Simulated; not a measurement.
# YbP: reading a single point

```
CELL_PARAMETERS angstrom
0.00000 2.76896 2.76896
2.76896 0.00000 2.76896
2.76896 2.76896 0.00000
ATOMIC_POSITIONS crystal
Yb 0.98417 0.96226 0.05042
P 0.55626 0.49357 0.46103
```

The numbers come from plane-wave PAW DFT: r2SCAN, with U = 4.24 eV and J = 0.76 eV on Yb f (all-electron-ortho-atomic projectors), spin-orbit coupling, 500 eV, 6×6×6 Γ-centred k points, fermi-dirac occupations (width 0.0396 eV). Nothing was relaxed.

The state carries no moments; the state need not be the lowest.

Which atom feels the largest force, and which way?

The largest is on Yb1 (and as large on other atoms): 2.38 eV/Å, components (-1.00, -0.27, 2.15). It makes 150° with the line to a nearest neighbour, P2 at 2.49 Å, pointing away from it.

Give the Bader charges.

Bader charges in e: Yb +1.50, P -1.50. In the mean Yb gives up most and P takes most.

What does the stress say?

The pressure is 7.0 GPa (compression positive), so with the atoms held at these fractions the cell would first expand; the forces are large, so a full relaxation may end otherwise. The principal stresses 2.5, 5.1, 13.4 GPa differ, so its shape would change too.

Is there a gap?

It is a metal, with about 4 states/eV a cell as the mean within 0.25 eV of the Fermi level, mostly Yb f (70 %) and P p (20 %).

Origin: a known structure type with other elements, at an estimated volume, so it need not be a known compound. Caveats: started without moments under time reversal, so no moment could form; the k mesh is coarse if the cell is a metal; atoms or cell far from equilibrium.

Run time, from a saved density: 90 s on 2 threads of Arm Neoverse V2, on a shared host, peak memory 1.1 GiB. The time holds forces, stress, Bader, DOS, ELF.
